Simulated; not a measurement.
**Kick test of a cell of GdNbO4**

The structure comes from a generated guess, relaxed at this level; another structure or a mixture of phases may lie lower.

The calculation used DFT PBE, scalar-relativistic, plane waves, PAW. Cutoff 420 eV; k points 6×6×6 on the computed 6-atom cell (Γ-centred); Gaussian smearing, width 0.02 eV; collinear spin from starting moments 7.4 0.0 0.0 0.0 0.0 0.0 μB.

The cell below (6 atoms, space group P-43m (No. 215)) is relaxed within its symmetry.

```
Gd Nb O
1.0
     4.67505    0.00000    0.00000
     0.00000    4.67505    0.00000
     0.00000    0.00000    4.67505
Gd Nb O
1 1 4
Direct
  0.00000 0.00000 0.00000
  0.50000 0.50000 0.50000
  0.27077 0.27077 0.72923
  0.72923 0.72923 0.72923
  0.27077 0.72923 0.27077
  0.72923 0.27077 0.27077
```

For the test a repeat of it with 12 atoms (edges 4.68, 4.68, 9.35 Å) was strained at random (σ = 1.5 % a component), the atoms were moved at random (σ = 0.05 Å), and all was relaxed again on a coarse 4×4×2 mesh (in the run’s order of axes) with 0.10 eV smearing, with no symmetry imposed.

The 4f shell of Gd is treated without a Hubbard U, which places its levels poorly. Another magnetic order may lie lower.

Question: What happens?

Answer: It returns, within 1 meV/atom of the unmoved cell on that mesh and with the same symmetry when read at 0.1 Å (P1 at 0.01 Å, so small strains and shifts remain). So it is stable against the distortions that fit this cell and that this random move excites. Modes that don't fit the cell aren't tested.

Wall time of the runs, where recorded: PBE single point (12 atoms), 32 s; PBE cell relaxation (2 runs, 6 to 12 atoms), 23 s to 3.9 min each. They ran on one thread of Intel Xeon Platinum 8488C (Sapphire Rapids). Launch command: `dft run input.yaml --threads 1 --pin off --max-ram 2560MiB --backend cpu --events-out ev --progress --plain --runs-dir out`. This isn't a like-for-like benchmark. The hosts were shared, and the program was a development build.
